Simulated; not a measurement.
## Surface calculation: hcp Zr (10-10), 2 layers

The slab is cut from the hcp crystal, the stable phase, as relaxed on PAW files (23.50 Å³/atom), with 16 Å of vacuum and a dipole correction:

```
Zr
1.0
     3.24482    0.00000    0.00000
     0.00000    5.15488    0.00000
     0.00000    0.00000   16.93670
Zr
2
Direct
  0.75000 0.75000 0.47235
  0.25000 0.25000 0.52765
```

Level of theory: DFT with r²SCAN, scalar-relativistic, in the program; a Γ-centred 11×7×1 k mesh, Fermi–Dirac smearing of 0.08 eV, no spin polarisation. LAPW: all electrons, basis error target 1 meV/atom; PAW: frozen-core files, cutoff 500 eV.

The bulk energy comes from a cell in the slab's orientation on a 11×7×7 mesh. The surface energy is (E(slab) − N·E(bulk))/2A at zero smearing, the mean of both faces; thin slabs carry quantum-size effects.

The PAW files were made under PBE.

As cut, the LAPW slab lies 4.220 eV above 2 atoms of bulk. What surface energy is that?

Over two faces of 16.73 Å² it is 126.2 meV/Å², and times 16.02 J/m² per eV/Å² that gives γ = 2.021 J/m².

| method | γ as cut (J/m²) | γ relaxed (J/m²) | Φ as cut (eV) | Φ relaxed (eV) |
| --- | --- | --- | --- | --- |
| LAPW | 2.021 | 1.984 | ? | ? |

What belongs in the row "LAPW", column "Φ as cut (eV)"?

3.86.

Fill in "Φ relaxed (eV)" for the row "LAPW".

4.07.

How do the spacings between the planes relax?

From the bottom face up: d12 -42.6 % of 0.937 Å.

A field of 0.2 V/Å is applied along the normal, atoms held. What follows?

LAPW finds an induced dipole of 0.0917 e·Å a cell (PAW 0.0916), that is 4.96 Å for 4πα over the area, against 0.54 Å between the outer atoms.

What changes if relativity is switched off, at the same positions?

LAPW then gives: no gap, work function 3.99 eV.

Timing: 9 timed runs behind this (inputs of 2 to 4 atoms) needed 29 s to 1.9 min of wall time each (median 51 s), on one thread of Arm Neoverse V2. Launch command: `dft run input.yaml --threads 1 --pin off --max-ram 3584MiB --backend cpu --events-out ev --progress --plain --runs-dir out`. The hosts were shared with other jobs. The program was a development build.
